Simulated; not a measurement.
An input:

```yaml
crystal:
  lattice:
    - [2.1283567848, 1.2288073626, 8.5155473417]
    - [-2.1283567848, 1.2288073626, 8.5155473417]
    - [0.0, -2.4576147252, 8.5155473418]
  atoms:
    - { symbol: Sb, position: [0.1982491947, 0.1982491947, 0.1982491947] }
    - { symbol: Sb, position: [0.8017508053, 0.8017508053, 0.8017508053] }
hamiltonian:
  xc: b3lyp
  pseudopotentials:
    kind: paw
    paw:
      Sb: "pseudopotentials/Sb.paw"
basis:
  ecutwfc: 420
  fft_grid_basis: typed
kpoints:
  mp_grid: { grid: [5, 5, 5], shift: [0, 0, 0] }
magnetization:
  spin_polarized: false
scf:
  occupations: { method: fermi_dirac, width: 0.1 }
```

Terminal output

```
Engine: dft, x86_64-unknown-linux-gnu
Pseudopotentials: kind: paw
Pseudopotential: Sb, paw, valence charge 15, recommended cutoff 420 eV (normal) 
Functional definition: B3LYP
  parameter a0 = 0.2
  parameter ax = 0.72
  parameter ac = 0.81
  exchange = (1 - a0 - ax)*slater_x + ax*b88_x + a0*exact_x
  correlation = (1 - ac)*vwn_rpa_c + ac*lyp_c
Crystal: 2 atoms, lattice volume = 133.626 Å³
Basis set: ecut = 420 eV, 2585 PW (Γ), exchange–correlation on 120×120×120 points (8 copies of the dense FFT grid, shifted against one another)
Bands: 19, of which v1, the nominal top of the filled ones, is band 15 counted from 1 (14 counted from 0)
Symmetry: 12 space group operations
Space group: R-3m (ITA 166), of the structure as read, at distance tolerance 5.1e-5 Å
k-points: 19 of 125
Non-local potential: Sb, projectors of the file, l = 0: 2, l = 1: 2, l = 2: 2, l = 3: 2
PAW form: soft (Blöchl's): semilocal exchange-correlation on the pseudo side does not see the compensation charge
PAW frozen core: Sb, regenerated for the run's functional, and the local potential with it (the file was generated under x = pbe(κ = 0.804, μ = 0.2195149727645171), c = pbe(β = 0.06672455060314922))
PAW one-centre angular grid: Sb, 590 points (default); XC on 64 Gauss nodes
Initial density: superposition of atomic densities (neutral atoms: chi_scale 0, normalization atom), corrected by the library's trained network
Initial wavefunctions: pseudopotential atomic-orbital guess
Functional: x = 0.1 slater + 0.9 b88, c = 0.19 vwn_rpa + 0.81 lyp, warm-up for x = 0.08 slater + 0.72 b88 + 0.2 exact, c = 0.19 vwn_rpa + 0.81 lyp
SCF iter   1: F=—  HF=-12992.012290 eV  |F-HF|=—  |Δ(HF+E_count)|=         —  Δρ=3.18e-3  dr2=8.16e-3  ethr=1.77e-3  ⟨swp⟩=9.1  Hψ=1478  notcnv=0
SCF iter   2: F=—  HF=-12992.012235 eV  |F-HF|=—  |Δ(HF+E_count)|=   5.46e-5  Δρ=1.51e-3  dr2=1.73e-3  ethr=2.72e-5  ⟨swp⟩=3.3  Hψ=871  notcnv=0  defer=3
iter 3 solved again at ethr=2.95e-7 eV; its pass at ethr=5.76e-6 eV (dr2=8.85e-5 eV) is discarded
SCF iter   3: F=-12992.012222 eV  HF=-12992.012364 eV  |F-HF|=1.42e-4  |Δ(HF+E_count)|=   1.28e-4  Δρ=3.46e-4  dr2=1.55e-4  ethr=2.95e-7  ⟨swp⟩=4.1  Hψ=1725  notcnv=0
eigensolver tolerance schedule calibrated: the retry pair's looser diagonalisation under-reported the residual by θ = 0.43 (0.33/decade); ethr = c·dr2/N_el runs at the constant in force after the calibration composes with the one it found (an armed cap, an earlier calibration), c = 9.1e-3
SCF 1 stopped early in 3 iterations: F = -12992.012222 eV  dr2 = 1.55e-4
Initial density: handed on by an earlier stage of this run
Initial wavefunctions: those handed on with the density
Functional: x = 0.08 slater + 0.72 b88 + 0.2 exact, c = 0.19 vwn_rpa + 0.81 lyp
Frozen-core exchange: fock
SCF iter   1: F=—  HF=-12998.309091 eV  |F-HF|=—  |Δ(HF+E_count)|=         —  Δρ=2.69e-3  dr2=6.21e-3  ethr=5.16e-6  ⟨swp⟩=9.7  Hψ=1659  notcnv=0
SCF iter   2: F=—  HF=-12998.307428 eV  |F-HF|=—  |Δ(HF+E_count)|=   1.66e-3  Δρ=7.37e-4  dr2=1.13e-3  ethr=1.71e-6  ⟨swp⟩=4.0  Hψ=1197  notcnv=0
SCF iter   3: F=—  HF=-12998.312163 eV  |F-HF|=—  |Δ(HF+E_count)|=   4.74e-3  Δρ=6.17e-4  dr2=3.11e-4  ethr=1.64e-7  ⟨swp⟩=4.7  Hψ=1293  notcnv=0  defer=1
SCF iter   4: F=—  HF=-12998.312138 eV  |F-HF|=—  |Δ(HF+E_count)|=   2.52e-5  Δρ=2.02e-4  dr2=5.54e-5  ethr=8.70e-8  ⟨swp⟩=3.0  Hψ=770  notcnv=0
SCF iter   5: F=—  HF=-12998.312266 eV  |F-HF|=—  |Δ(HF+E_count)|=   1.28e-4  Δρ=7.44e-5  dr2=9.01e-6  ethr=1.04e-8  ⟨swp⟩=4.5  Hψ=1342  notcnv=0  defer=1
SCF iter   6: F=-12998.312264 eV  HF=-12998.312264 eV  |F-HF|=1.94e-7  |Δ(HF+E_count)|=   1.74e-6  Δρ=7.93e-6  dr2=2.43e-6  ethr=2.01e-9  ⟨swp⟩=4.1  Hψ=1237  notcnv=0  defer=1
SCF 2 stopped early in 6 iterations: F = -12998.312264 eV  dr2 = 2.43e-6
hybrid outer 1: dexx = +5.416e-3 eV, tail = 2.74e-5 eV
Frozen-core exchange: fock
SCF iter   1: F=—  HF=-12998.312161 eV  |F-HF|=—  |Δ(HF+E_count)|=         —  Δρ=1.49e-5  dr2=3.76e-7  ethr=4.57e-7  ⟨swp⟩=3.6  Hψ=816  notcnv=0
SCF iter   2: F=—  HF=-12998.312162 eV  |F-HF|=—  |Δ(HF+E_count)|=   7.84e-7  Δρ=1.03e-5  dr2=1.46e-7  ethr=1.06e-9  ⟨swp⟩=4.6  Hψ=1008  notcnv=0  defer=1
iter 3 solved again at ethr=3.09e-11 eV; its pass at ethr=4.40e-10 eV (dr2=9.28e-9 eV) is discarded
SCF iter   3: F=-12998.312162 eV  HF=-12998.312162 eV  |F-HF|=8.84e-9  |Δ(HF+E_count)|=   4.53e-8  Δρ=4.36e-6  dr2=1.32e-8  ethr=3.09e-11  ⟨swp⟩=3.4  Hψ=1511  notcnv=0  defer=11
SCF 3 converged in 3 iterations: F = -12998.312162 eV  dr2 = 1.32e-8
hybrid outer 2: dexx = +4.466e-7 eV, tail = 3.22e-8 eV, Δε = 1.04e-3 eV (about 6.18e-5 eV left of the loop's levels)
hybrid SCF converged: 2 outer / 9 inner (+3 warm-up), last move |dexx| = 4.47e-7 eV, tail = 3.22e-8 eV
Stability not checked: this state was not tested for a lower state beside it, because the functional holds exact exchange (a hybrid, or Hartree-Fock), whose exchange loop this test does not read (fock_operator; see scf.lower_state_search)
Free energy (F): -12998.312162 eV
Frozen-core exchange: fock
Harris-Foulkes:  -12998.312162 eV  (|F-HF|=8.84e-9)
Internal energy: -12998.312157 eV  (E = F + TS)
E sigma→0 (E₀):  -12998.312160 eV
Entropy (-TS):   -0.000004 eV (-0.002 meV/atom)
Fermi energy:    2.140521 eV
--- Per-component energies (eV) ---
  E_band       = -618.372634
  E_kinetic    = 412.772722
  E_local      = -6132.438245  (includes V_loc(G=0)·N_el)
  E_nonlocal   = 719.100820
  E_hartree    = 2807.895124
  E_xc         = -224.905558
  E_vxc        = -153.631651  (∫ρ·V_xc dr)
  E_exx        = -74.449814  (= α·E_x^exact, valence–valence)
  E_paw        = -9156.106512  (= ΣΔE_a)
  E_vpaw       = -931.065448  (= ΣTr[D̂ρ^β])
  E_aug_tail   = -0.000003  (compensation charges beyond the density's cutoff)
  E_ewald      = -1350.174669
  E_core_change = -0.006022  (= ΣΔE_core)
  E_smearing   = -0.000004  (= −TS)
  E_closure    = -0.000000  (closes the sum)
  Σ components = -12998.312162   (vs F -12998.312162, Δ=0.00e0)
--- Band table (eV; the first three rows and the last of 19) ---
  k-point 0: bands = ["-29.2584", "-29.2584", "-29.1946", "-29.1946", "-29.1416", "-29.0950", "-29.0950", "-29.0579", "-29.0274", "-29.0274", "-10.7317", "-5.6362", "0.6561", "0.9456", "0.9456", "3.3540"]
  k-point 1: bands = ["-29.2569", "-29.2418", "-29.1910", "-29.1833", "-29.1386", "-29.1033", "-29.0948", "-29.0661", "-29.0435", "-29.0286", "-10.3202", "-5.8004", "-1.0160", "0.2923", "0.7078", "3.5757"]
  k-point 2: bands = ["-29.2542", "-29.2107", "-29.1745", "-29.1564", "-29.1323", "-29.1256", "-29.1020", "-29.0965", "-29.0610", "-29.0308", "-9.2420", "-6.8466", "-1.8374", "-0.4294", "0.0374", "3.4908"]
  k-point 18: bands = ["-29.2569", "-29.2418", "-29.1910", "-29.1833", "-29.1386", "-29.1033", "-29.0948", "-29.0661", "-29.0435", "-29.0286", "-10.3197", "-5.8049", "-1.0284", "0.2922", "0.7864", "3.6070"]
  guard bands above this table: 3 of the run's 19 bands. The solve was not asked for them (output.publish_guard_bands: true or output.eigenvalues: true publishes all)
```

Run time: the run behind this (2 atoms in its input) took 27 s of wall time on 4 threads (processor not recorded). The program was a development build.
